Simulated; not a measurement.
All numbers below come from DFT PBE, scalar-relativistic, plane waves, PAW. All cells share a 420 eV cutoff and Γ-centred k meshes spaced at most about 0.3 Å⁻¹ (about 0.25 or finer for metals, 2π included). No spin polarisation in the final relaxations.

Temperature and zero-point effects are left out.

Two relaxed structures of Na2Nb2O:

A.

```cif
data_structure
_symmetry_space_group_name_H-M 'P-4m2'
_symmetry_Int_Tables_number 115
_cell_length_a 3.4055
_cell_length_b 3.4055
_cell_length_c 11.0873
_cell_angle_alpha 90.000
_cell_angle_beta 90.000
_cell_angle_gamma 90.000
_cell_volume 128.58
loop_
_atom_site_label
_atom_site_type_symbol
_atom_site_symmetry_multiplicity
_atom_site_Wyckoff_symbol
_atom_site_fract_x
_atom_site_fract_y
_atom_site_fract_z
_atom_site_occupancy
Na1 Na 2 e 0.00000 0.00000 0.81309 1
Nb1 Nb 2 g 0.00000 0.50000 0.54451 1
O1 O 1 a 0.00000 0.00000 0.00000 1
```

B.

```cif
data_structure
_symmetry_space_group_name_H-M 'P4/mmm'
_symmetry_Int_Tables_number 123
_cell_length_a 5.9229
_cell_length_b 5.9229
_cell_length_c 3.7369
_cell_angle_alpha 90.000
_cell_angle_beta 90.000
_cell_angle_gamma 90.000
_cell_volume 131.09
loop_
_atom_site_label
_atom_site_type_symbol
_atom_site_symmetry_multiplicity
_atom_site_Wyckoff_symbol
_atom_site_fract_x
_atom_site_fract_y
_atom_site_fract_z
_atom_site_occupancy
Na1 Na 2 e 0.00000 0.50000 0.50000 1
Nb1 Nb 1 d 0.50000 0.50000 0.50000 1
Nb2 Nb 1 a 0.00000 0.00000 0.00000 1
O1 O 1 c 0.50000 0.50000 0.00000 1
```

Question: Which is lower in energy, and by how much?

Answer: A is lower, by 0.33 eV/atom. A has space group P-4m2 (No. 115), 25.7 Å³/atom and no gap on its mesh; B has space group P4/mmm (No. 123), 26.2 Å³/atom and no gap. Even the lower one lies +0.59 eV/atom against the reference forms of the elements (uncorrected), so neither is stable at this level. In A, around Na lie 1 O at 2.07 Å, 4 Na at 3.41 Å and 2 Nb at 3.43 Å; Nb is surrounded by 4 Nb at 2.60 Å, 4 Nb at 3.41 Å and 2 Na at 3.43 Å; O is surrounded by 2 Na at 2.07 Å. In B, Na is surrounded by 2 Nb at 2.96 Å, 4 Nb at 3.50 Å and 4 O at 3.50 Å; Nb on its first site has 2 O at 1.87 Å and 4 Na at 2.96 Å; O is surrounded by 2 Nb at 1.87 Å; 1 more site not described. Both come from invented guesses. A third cell relaxed alike, in P-3m1, lies 0.67 eV/atom below the lower of the two.

A magnetic state wasn't ruled out in cells without spin, among them P-4m2, P4/mmm. Cells relaxed within their symmetry can be saddle points.

Time and hardware: 3 of the runs behind this (PBE cell relaxation; inputs of 5 atoms) took 1.8 to 4.7 min of wall time each, on one thread of Intel Xeon at 2.5 GHz (Skylake/Cascade Lake). Launch command: `dft run input.yaml --threads 1 --pin off --max-ram 2560MiB --backend cpu --events-out ev --progress --plain --runs-dir out`. The hosts were shared with other jobs. The program was a development build.
